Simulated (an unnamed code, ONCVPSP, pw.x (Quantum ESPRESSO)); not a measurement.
# Equation-of-state test of one ONCV potential (W)

```
Element                 : W
Generator               : ONCVPSP 4.0.1.1 (patched build)
Type                    : optimised norm-conserving Vanderbilt (ONCV)
Functional              : LDA (Perdew-Wang 92)
Relativity              : scalar-relativistic
Frozen core             : [Kr] 4d10 4f14 5s2
Valence charge          : 12
Reference configuration : 5p6 5d4 6s2
Partial waves           : 6s: rc 2.70 bohr, ncon 4, nbas 7, qcut 2.1 1/bohr, 2 projectors, debl 0.9 Ha; 5p: rc 1.62 bohr, ncon 3, nbas 6, qcut 5.8 1/bohr, 3 projectors, debl 2.9 Ha; 5d: rc 1.70 bohr, ncon 3, nbas 7, qcut 6.2 1/bohr, 2 projectors, debl 1.9 Ha
Local potential         : polynomial inside 1.62 bohr (lpopt 5, dvloc0 6 Ha)
Core correction         : Teter function fitted to the true core (icmod 2), fcfact 0.75
```

Atomic tests: cutoffs needed: 14 Ha and 25 Ha (the cutoffs (Ha) at which the residual kinetic energy of the hardest occupied pseudo-wave falls to 1 and 0.1 mHa per electron); ghost test: no bound ghost flagged; GHOST(+) flagged for s at 50.5 eV; largest excitation error: -23 meV (all-electron minus pseudo) for 5p6 5d4 6s0, out of 4 test configurations.

Crystal test: fcc W in pw.x 7.5, no spin, 14³ k-points, Fermi–Dirac smearing 0.01 Ry, cutoffs 60/240 Ry. The reference is all-electron LAPW (unnamed code) with the same functional, mesh and smearing; V0 and B0 come from Birch–Murnaghan fits to the pressures at five volumes. Errors are pseudo minus all-electron; Δ is the rms difference of the E(V) curves that follow from these fits, minima aligned, over ±6 % about the mean V0. Mesh and smearing are coarse, so the numbers serve the comparison and aren't converged zero-temperature values; the lattice is a test structure that the element need not adopt.

```csv
V (Å³/atom),P all-electron (GPa),P pseudo (GPa)
14.903,17.87,14.94
15.295,8.51,5.87
15.687,0.24,-2.16
16.079,-7.07,-9.25
16.471,-13.52,-15.51
```

All-electron: a0 = 3.975 Å (V0 = 15.70 Å³/atom), B0 = 309.7 GPa.

Pseudopotential: mean pressure error (GPa): -2.43; a0 (Å): 3.964; a0 error (%): -0.26; B0 error (%): +0.1; Δ (meV/atom): 8.3.

**Question.** At the middle volume, how do free energy and pressure move when the wave cutoff is lowered (ecutrho kept at four times it)?

**Answer.**

| cutoff (Ry) | shift of F (meV/atom) | shift of P (GPa) |
| --- | --- | --- |
| 27 | +163.3 | -8.86 |
| 36 | +14.4 | -0.70 |
| 48 | +6.7 | -0.05 |

The run at the middle volume (104 k-points, 6 iterations) took about 25 s on one core of a shared host (Neoverse-N1, 64 threads, 124 GiB, load 54).
